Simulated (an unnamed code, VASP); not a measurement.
# AlSi2: VASP beside the unnamed code, part 2 of 2

One calculation is typed for both programs; each brings its own data sets. How far apart do they land? The cell is generated by rule, not measured, and may not be a known phase. The cell is taken from a series of runs on this material, whose earlier steps may have relaxed, scaled, displaced or heated it; both programs get it as it stands.

VASP 6.6.1 and the unnamed code.

So far. Step 3 (VASP: single point, RPBE, pair 1): The run ends at a pressure of -0.19 GPa, with forces up to 0.025 eV/Å. Step 5 (unnamed code: single point, RPBE, pair 2): The run ends at a pressure of 0.79 GPa, with forces up to 0.14 eV/Å.

**6. VASP: single point, RPBE, pair 2**

Level of this step: RPBE; plane waves and PAW (Al, Si); invented cell (VASP).

The same cell, functional, mesh and smearing now go to VASP, with its own data sets.

INCAR

```
SYSTEM = AlSi2
PREC = Accurate
ENCUT = 500
EDIFF = 1E-06
NELM = 120
ISMEAR = 1
SIGMA = 0.15
LREAL = .FALSE.
ALGO = Normal
GGA = RP
NBANDS = 17
LORBIT = 11
LWAVE = .FALSE.
LCHARG = .FALSE.
ISIF = 2
LASPH = .TRUE.
GGA_COMPAT = .FALSE.
KPAR = 2
```

POSCAR

```
AlSi2
1.0
   -4.4636803247      0.0000000000      0.0000000000
   -2.2318401624     -3.8656605556     -2.6789809024
   -2.2318401624     -3.8656605556      2.6789809024
Al Si
2 4
Direct
    0.9715443199      0.0284556801      0.0284556801
    0.0284556801      0.4715443199      0.4715443199
    0.3333333334      0.9012624821      0.4320708512
    0.3333333334      0.4320708512      0.9012624821
    0.6666666666      0.0679291488      0.5987375179
    0.6666666666      0.5987375179      0.0679291488
```

KPOINTS

```
Automatic mesh
0
Gamma
8 8 8
0 0 0
```

The projector-augmented-wave data sets are Al and Si (PBE family, release 64).

Launch:

```
$ mpirun -np 2 vasp_std
```

Numbers of over 12 decimals in the logs are rounded to 6 here.

The log of the run:

```text
[banner, memory and clock lines left out]
running    2 mpi-ranks, on    1 nodes
[...]
[... a notice as in an earlier step ...]

 LDA part: xc-table for (Slater+PW92), standard interpolation
 POSCAR, INCAR and KPOINTS ok, starting setup
[...]
entering main loop
       N       E                     dE             d eps       ncg     rms          rms(c)
DAV:   1     0.368475868816E+02    0.36848E+02   -0.82282E+03  3230   0.102E+03
DAV:   2    -0.239035802215E+02   -0.60751E+02   -0.59008E+02  4303   0.144E+02
DAV:   3    -0.260893015638E+02   -0.21857E+01   -0.21606E+01  4180   0.250E+01
DAV:   4    -0.261051430267E+02   -0.15841E-01   -0.15825E-01  4108   0.265E+00
[...]
DAV:  10    -0.259058609848E+02    0.40636E-05   -0.30808E-05  4134   0.321E-02    0.160E-02
DAV:  11    -0.259058586527E+02    0.23321E-05   -0.12653E-05  4050   0.167E-02    0.950E-03
DAV:  12    -0.259058584162E+02    0.23649E-06   -0.10648E-06  2158   0.618E-03
   1 F= -.25905858E+02 E0= -.25905362E+02  d E =-.149009E-02
```

OUTCAR, selected parts (step 6):

```text
  Total       -0.2120610      0.4169526      0.5778474      0.0000000      0.0000000     -0.0000000
  in kB       -3.6749794      7.2257146     10.0139945      0.0000000      0.0000000     -0.0000000
  external PRESSURE =       4.5215766 kB  Pullay stress =       0.0000000 kB

 POSITION                                       TOTAL-FORCE (eV/Angst)
 -----------------------------------------------------------------------------------
     -4.46368     -0.22000      0.00000         0.000000      0.020913      0.000000
     -2.23184     -3.64566      0.00000        -0.000000     -0.020913      0.000000
     -4.46368     -5.15421     -1.25696         0.000000      0.136614     -0.032338
     -4.46368     -5.15421      1.25696         0.000000      0.136614      0.032338
     -4.46368     -2.57711      1.42203        -0.000000     -0.136614     -0.032338
     -4.46368     -2.57711     -1.42203        -0.000000     -0.136614      0.032338
 -----------------------------------------------------------------------------------
    total drift:                                0.000000      0.000000      0.000000

  FREE ENERGIE OF THE ION-ELECTRON SYSTEM (eV)
  ---------------------------------------------------
  free  energy   TOTEN  =       -25.9058584162 eV

  energy  without entropy=      -25.9043683250  energy(sigma->0) =      -25.90536172

[... 2 parts as in an earlier step ...]

[... 1 further part left out ...]
[key lines of the parts left out:]
E-fermi :   9.2196
```

The run ends at a pressure of 0.45 GPa, with forces up to 0.14 eV/Å.

**7. Side by side**

Compared:

| quantity | unnamed code | VASP | difference |
| --- | --- | --- | --- |
| pressure (GPa) | 0.79 | 0.45 | +0.34 |

Forces (eV/Å; atoms numbered as in POSCAR):

| atom | unnamed code x, y, z | VASP x, y, z |
| --- | --- | --- |
| Al1 | 0.000, 0.025, 0.000 | 0.000, 0.021, 0.000 |
| Al2 | 0.000, -0.025, 0.000 | 0.000, -0.021, 0.000 |
| Si3 | 0.000, 0.137, -0.036 | 0.000, 0.137, -0.032 |
| Si4 | 0.000, 0.137, 0.036 | 0.000, 0.137, 0.032 |
| Si5 | 0.000, -0.137, -0.036 | 0.000, -0.137, -0.032 |
| Si6 | 0.000, -0.137, 0.036 | 0.000, -0.137, 0.032 |

The forces differ by 2.3 meV/Å r.m.s., which is 3.4 % of the r.m.s. force of 0.067 eV/Å (both taken over all components).

**8. The unnamed code: single point, RPBE, pair 3**

A single point takes one fixed geometry, so differences don't come from the geometry; what else differs is listed under the comparison.

The cell is taken from a series of runs on this material, whose earlier steps may have relaxed, scaled, displaced or heated it; both programs get it as it stands.

input.yaml

```yaml
crystal:
  lattice:
    - [-4.4636803247, 0.0, 0.0]
    - [-2.2318401624, -3.8656605556, -2.6789809024]
    - [-2.2318401624, -3.8656605556, 2.6789809024]
  atoms:
    - { symbol: Al, position: [-0.0413900801, 0.0413900801, 0.0413900801] }
    - { symbol: Al, position: [0.0413900801, 0.4586099199, 0.4586099199] }
    - { symbol: Si, position: [0.3333333333, 0.8942605801, 0.4390727533] }
    - { symbol: Si, position: [0.3333333333, 0.4390727533, 0.8942605801] }
    - { symbol: Si, position: [0.6666666667, 0.0609272467, 0.6057394199] }
    - { symbol: Si, position: [0.6666666667, 0.6057394199, 0.0609272467] }
kpoints:
  mp_grid: { grid: [8, 8, 8] }
hamiltonian:
  xc: rpbe
scf:
  occupations: { method: methfessel_paxton, width: 0.15 }
output:
  forces: true
  stress: true
  eigenvalues: true
```

Launch:

```
$ dft run input.yaml --threads 4 --pin off --max-ram 7168MiB --backend cpu --events-out ev --progress --plain --runs-dir out
```

The log of the run:

```text
[...]
Crystal: 6 atoms, lattice volume = 92.452 Å³
Basis set: ecut = 420 eV, 1823 PW (Γ), exchange–correlation on 60×72×72 points (8 copies of the dense FFT grid, shifted against one another)
Bands: 17, of which v1, the nominal top of the filled ones, is band 11 counted from 1 (10 counted from 0)
Symmetry: 8 space group operations
[...]
k-points: 95 of 512
[...]
k-point 0: bands = [... 7 lower, 5.4087, 6.5740, 6.6752, 7.1653, 7.3209, 8.1132, 9.2851, 9.9378, ... 2 higher]
  k-point 1: bands = [... 7 lower, 6.1055, 6.5775, 6.8225, 6.9940, 7.5236, 7.9962, 10.0992, 10.4858, ... 2 higher]
  k-point 2: bands = [... 7 lower, 6.2105, 6.5511, 7.3508, 7.7591, 7.9165, 9.2411, 11.4267, 11.4818, ... 2 higher]
  k-point 94: bands = [... 7 lower, 5.0085, 8.9265, 8.9265, 10.3322, 10.3322, 13.2799, 13.2799, 13.4830, ... 2 higher]
[key lines of the parts left out:]
SCF converged after 5 iterations
Free energy (F): -3634.703280 eV
Fermi energy:    9.560610 eV
P = ⅓ Tr σ = 1.6852 GPa (16.852 kbar)
```

Elapsed: 2.5 s, on 4 threads of Arm Neoverse V1, shared host.

The run ends at a pressure of 1.69 GPa, with forces up to 0.34 eV/Å.

**9. VASP: single point, RPBE, pair 3**

The same cell, functional, mesh and smearing now go to VASP, with its own data sets.

INCAR is that of step 6.

POSCAR

```
AlSi2
1.0
   -4.4636803247      0.0000000000      0.0000000000
   -2.2318401624     -3.8656605556     -2.6789809024
   -2.2318401624     -3.8656605556      2.6789809024
Al Si
2 4
Direct
    0.9586099199      0.0413900801      0.0413900801
    0.0413900801      0.4586099199      0.4586099199
    0.3333333333      0.8942605801      0.4390727533
    0.3333333333      0.4390727533      0.8942605801
    0.6666666667      0.0609272467      0.6057394199
    0.6666666667      0.6057394199      0.0609272467
```

KPOINTS is that of step 6.

Launch:

```
$ mpirun -np 2 vasp_std
```

The log of the run:

```text
[... set-up lines as in an earlier step ...]
 entering main loop
       N       E                     dE             d eps       ncg     rms          rms(c)
DAV:   1     0.371722539985E+02    0.37172E+02   -0.82760E+03  3230   0.102E+03
DAV:   2    -0.238601786097E+02   -0.61032E+02   -0.59310E+02  4299   0.144E+02
DAV:   3    -0.260727573908E+02   -0.22126E+01   -0.21686E+01  4178   0.251E+01
DAV:   4    -0.260904110257E+02   -0.17654E-01   -0.17630E-01  4143   0.271E+00
[...]
DAV:  10    -0.258765221690E+02    0.49539E-05   -0.38580E-05  4247   0.355E-02    0.219E-02
DAV:  11    -0.258765188160E+02    0.33530E-05   -0.24288E-05  3911   0.226E-02    0.998E-03
DAV:  12    -0.258765184192E+02    0.39679E-06   -0.17739E-06  2513   0.819E-03
   1 F= -.25876518E+02 E0= -.25875965E+02  d E =-.165889E-02
```

From OUTCAR (step 9):

```text
  Total        0.2023535      0.8133230      1.3034598      0.0000000      0.0000000     -0.0000000
  in kB        3.5067500     14.0947455     22.5887298      0.0000000      0.0000000     -0.0000000
  external PRESSURE =      13.3967418 kB  Pullay stress =       0.0000000 kB

 POSITION                                       TOTAL-FORCE (eV/Angst)
 -----------------------------------------------------------------------------------
     -4.46368     -0.32000      0.00000         0.000000      0.142740      0.000000
     -2.23184     -3.54566      0.00000        -0.000000     -0.142740      0.000000
     -4.46368     -5.15421     -1.21944         0.000000      0.277615     -0.181035
     -4.46368     -5.15421      1.21944         0.000000      0.277615      0.181035
     -4.46368     -2.57711      1.45954        -0.000000     -0.277615     -0.181035
     -4.46368     -2.57711     -1.45954        -0.000000     -0.277615      0.181035
 -----------------------------------------------------------------------------------
    total drift:                               -0.000000     -0.000000     -0.000000

  FREE ENERGIE OF THE ION-ELECTRON SYSTEM (eV)
  ---------------------------------------------------
  free  energy   TOTEN  =       -25.8765184192 eV

  energy  without entropy=      -25.8748595243  energy(sigma->0) =      -25.87596545

[... 2 parts as in an earlier step ...]

[... 1 further part left out ...]
[key lines of the parts left out:]
E-fermi :   9.2219
```

The run ends at a pressure of 1.34 GPa, with forces up to 0.33 eV/Å.

**10. Side by side**

The two programs side by side:

| quantity | unnamed code | VASP | difference |
| --- | --- | --- | --- |
| pressure (GPa) | 1.69 | 1.34 | +0.35 |

Forces (eV/Å; atoms numbered as in POSCAR):

| atom | unnamed code x, y, z | VASP x, y, z |
| --- | --- | --- |
| Al1 | 0.000, 0.149, 0.000 | 0.000, 0.143, 0.000 |
| Al2 | 0.000, -0.149, 0.000 | 0.000, -0.143, 0.000 |
| Si3 | 0.000, 0.279, -0.187 | 0.000, 0.278, -0.181 |
| Si4 | 0.000, 0.279, 0.187 | 0.000, 0.278, 0.181 |
| Si5 | 0.000, -0.279, -0.187 | 0.000, -0.278, -0.181 |
| Si6 | 0.000, -0.279, 0.187 | 0.000, -0.278, 0.181 |

The forces differ by 3.8 meV/Å r.m.s., which is 2.3 % of the r.m.s. force of 0.163 eV/Å (both taken over all components).

**11. Results**

```yaml
difference_in_pressure_single_point_rpbe_pair_1: 0.34 GPa
r_m_s_force_difference_single_point_rpbe_pair_2: 2.3 meV/Å
r_m_s_force_difference_single_point_rpbe_pair_3: 3.8 meV/Å
```

What this shows: The difference in pressure is 0.34 GPa (single point, RPBE, pair 1), within the 1 GPa picked in this series as the mark of a large difference. 1 further pair of this series is not shown here. Such differences can come from data sets, numerical settings and the points named under the comparisons, not from the functional's error against experiment.

[Lines on the potential files, build, host, timing and source positions are cut from VASP's logs without a mark.]

[Logs are printed without paths, hosts, clocks, repeated set-up lines and the standing remarks that a program may print on its own settings, such as how far it seeks lower states.]

[Hosts, paths, dates, database ids (printed as entryN), source tags and the programs' standing remarks are cut or masked in the printed files.]

[VASP runs that did not converge can be left out without a line of their own.]
